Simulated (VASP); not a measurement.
# H₂Te: screened Coulomb integrals of an active space by constrained RPA, by functional

H₂Te, molecule in box, 3 atoms in the cell.

| Functional | Screened Coulomb integral, mean over all pairs of target states (eV) | Bare Coulomb integral, mean over all pairs (eV) | Screened exchange between different states, mean (eV) | Bare exchange between different states, mean (eV) | Time (s) |
|---|---|---|---|---|---|
| PBE | 6.92 | 8.14 | 0.21 | 0.28 | 52 |
| LDA | 6.94 | 8.16 | 0.21 | 0.28 | 57 |
| r2SCAN | 7.16 | 8.32 | 0.23 | 0.30 | 192 |

## Input of the first row

INCAR.step1:
```
SYSTEM = TeH2
ENCUT    = 420            ! plane-wave cutoff, eV
PREC     = Accurate       ! precision mode
ISMEAR   = -1             ! smearing method
SIGMA    = 0.02           ! smearing width, eV
LASPH    = .True.         ! aspherical terms in the spheres
EDIFF    = 1E-7           ! SCF threshold, eV
GGA      = PE             ! functional
ALGO     = Normal         ! electronic algorithm
NELM     = 150            ! most SCF steps
LWAVE    = .True.         ! write WAVECAR
LCHARG   = .False.        ! write CHGCAR
```

INCAR.step2, as INCAR.step1 but for:
```
- NELM = 150
+ NELM = 40
+ NELMIN = 12
+ NBANDS = 339
+ LOPTICS = .True.
```

INCAR.step3:
```
SYSTEM = TeH2
ENCUT    = 420            ! plane-wave cutoff, eV
PREC     = Accurate       ! precision mode
ISMEAR   = -1             ! smearing method
SIGMA    = 0.02           ! smearing width, eV
LASPH    = .True.         ! aspherical terms in the spheres
GGA      = PE             ! functional
ALGO     = CRPA           ! electronic algorithm
NBANDS   = 344            ! bands
ENCUTGW  = 80             ! cutoff of the response function
PRECFOCK = Fast         
LOCALIZED_BASIS= BLOCH        
LWAVE    = .False.        ! write WAVECAR
LCHARG   = .False.        ! write CHGCAR
NCRPA_BANDS= 4 5          
NTARGET_STATES= 4 5           
```

KPOINTS:
```
k-points
0
Gamma
  1 1 1
```

POSCAR:
```
TeH2
1.0
   10.4200000000      0.0000000000      0.0000000000
    0.0000000000     10.9200000000      0.0000000000
    0.0000000000      0.0000000000      9.8000000000
Te H
1 2
Direct
    0.5681669900      0.4392353500      0.5403163300
    0.5367562400      0.5878800400      0.5410408200
    0.4318330100      0.4121199600      0.4589591800
```

Commands (each step's output is kept before the next begins):
```
cat potpaw_PBE.64/Te_GW/POTCAR potpaw_PBE.64/H_GW/POTCAR > POTCAR
cp INCAR.step1 INCAR
mpirun -np 8 vasp_std > vasp.out
cp INCAR.step2 INCAR
mpirun -np 8 vasp_std > vasp.out
cp INCAR.step3 INCAR
mpirun -np 8 vasp_std > vasp.out
```

Changes of the last row against the first:
```
(all steps)
- GGA = PE
+ METAGGA = R2SCAN
+ LMIXTAU = True
```

VASP 6.6.1 took 52 s on 8 cores (Intel Xeon Platinum 8559C (Emerald Rapids)), a shared host.
